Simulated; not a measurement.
## Two runs on MgSe

The structure comes from a relaxation in the same program, started in the zincblende type, and has space group F-43m. Whether it is a known phase or the ground state wasn't checked.

First run: DFT, PBE, all-electron LAPW, scalar-relativistic.

Command: `dft run input.yaml --threads 1 --pin off --max-ram 2048MiB --backend cpu --events-out ev --progress --plain --runs-dir out` The run took 19 s on 1 thread of Arm Neoverse V2, with other jobs on the host, peak memory 0.28 GiB.

```yaml
crystal:
  lattice:
    - [0.0, 2.9979446438, 2.9979446438]
    - [2.9979446438, 0.0, 2.9979446438]
    - [2.9979446438, 2.9979446438, 0.0]
  atoms:
    - { symbol: Mg, position: [0.0, 0.0, 0.0] }
    - { symbol: Se, position: [0.25, 0.25, 0.25] }
kpoints:
  mp_grid: { grid: [10, 10, 10] }
  band_path:
    path:
      - [0.0, 0.0, 0.0]
      - [-0.5, -0.5, 0.0]
      - [-0.375, -0.375, 0.25]
      - [-0.375, 0.0, 0.375]
      - [0.0, 0.0, 0.0]
      - [0.0, 0.0, 0.5]
      - [-0.5, -0.25, 0.25]
      - [-0.5, -0.5, 0.0]
    npoints: 14
scf:
  occupations: { method: fermi_dirac, width: 0.03 }
hamiltonian:
  xc: pbe
  pseudopotentials: { kind: all_electron, lapw: { basis_error: 0.001 } }
output:
  forces: true
  stress: true
  eigenvalues: true
  populations: true
  dos: { projected: true, de: 0.2, e_range: [-14, 8] }
```

Result: converged; pressure -0.01 GPa; gap on the k mesh 2.54 eV; 7 SCF iterations.

The input is then changed:

```diff
@@ -8,5 +8,5 @@
     - { symbol: Se, position: [0.25, 0.25, 0.25] }
 kpoints:
-  mp_grid: { grid: [10, 10, 10] }
+  mp_grid: { grid: [7, 7, 7] }
   band_path:
     path:
@@ -30,4 +30,3 @@
   eigenvalues: true
   populations: true
-  dos: { projected: true, de: 0.2, e_range: [-14, 8] }
```

(1) Predict the outcome of the changed run.

## Answers

(1) It converged; energy at zero smearing +0.1 meV/atom from the first run; pressure -0.01 GPa; gap on the k mesh 2.54 eV (the mesh can miss the band edges); 7 SCF iterations.
